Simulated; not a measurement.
**ZrS2: a single-point run**

The task is a single-point run on ZrS2. The structure is shown as the input types it. The cell is built on a prototype (fluorite) and needn't be the phase found in nature.

Computed with an electronic-structure code (density functional or hybrid calculation with the settings of its input, plane waves (as first typed), unless a step's input says otherwise).

4 further runs of the same task are left out: 1 for a known fault of the program, 3 that didn't finish.

## Step 1: The starting structure

Symmetry: Fm-3m, No. 225, cubic system. Conventional cell: a = 6.257 Å, b = 6.257 Å, c = 6.257 Å, α = 90.00°, β = 90.00°, γ = 90.00°. Zr (site symmetry m-3m) has 8 S at 2.71 Å as nearest neighbours. S (site symmetry -43m) is surrounded by 4 Zr at 2.71 Å.

As a file:

```cif
data_structure
_symmetry_space_group_name_H-M 'Fm-3m'
_symmetry_Int_Tables_number 225
_cell_length_a 6.2567
_cell_length_b 6.2567
_cell_length_c 6.2567
_cell_angle_alpha 90.000
_cell_angle_beta 90.000
_cell_angle_gamma 90.000
_cell_volume 244.93
loop_
_atom_site_label
_atom_site_type_symbol
_atom_site_symmetry_multiplicity
_atom_site_Wyckoff_symbol
_atom_site_fract_x
_atom_site_fract_y
_atom_site_fract_z
_atom_site_occupancy
Zr1 Zr 4 a 0.00000 0.00000 0.00000 1
S1 S 8 c 0.25000 0.75000 0.75000 1
```

## Step 2: The calculation

Contents of input.yaml:

```yaml
crystal:
  lattice:
    - [0.0, 3.1283643914, 3.1283643914]
    - [3.1283643914, 0.0, 3.1283643914]
    - [3.1283643914, 3.1283643914, 0.0]
  atoms:
    - { symbol: Zr, position: [0.0, 0.0, 0.0] }
    - { symbol: S, position: [0.25, 0.25, 0.25] }
    - { symbol: S, position: [0.75, 0.75, 0.75] }
kpoints:
  mp_grid: { grid: [6, 6, 6] }
hamiltonian:
  xc: pbesol
scf:
  occupations: { method: fermi_dirac, width: 0.02 }
  n_extra_bands: 4
  max_iter: 88
output:
  forces: true
  stress: true
  eigenvalues: true
basis:
  ecutwfc: 80
```

Command:

```bash
$ dft run input.yaml --threads 4 --pin off --max-ram 3686MiB --backend cpu --events-out ev --progress --plain --runs-dir out
```

Q: Will this input give a usable result? If not, why, and what should change?

The run converged and reported no error, with warnings (cutoff below recommended). It gives a pressure of 23 GPa, which is large; a structure far from rest gives such values too, whatever the setting.

In the input, basis.ecutwfc is 80. With so few plane waves the basis is incomplete by a wide margin. The potentials' recommended cutoff is 420 eV.

The test: delete basis.ecutwfc (the default then holds).

Timing: of two timed runs behind this (inputs of 3 atoms), the shorter took 0.44 s of wall time and the longer 0.6 s, on 4 threads (processor not recorded). For example: PBEsol single point, 0.6 s. The program was a development build.
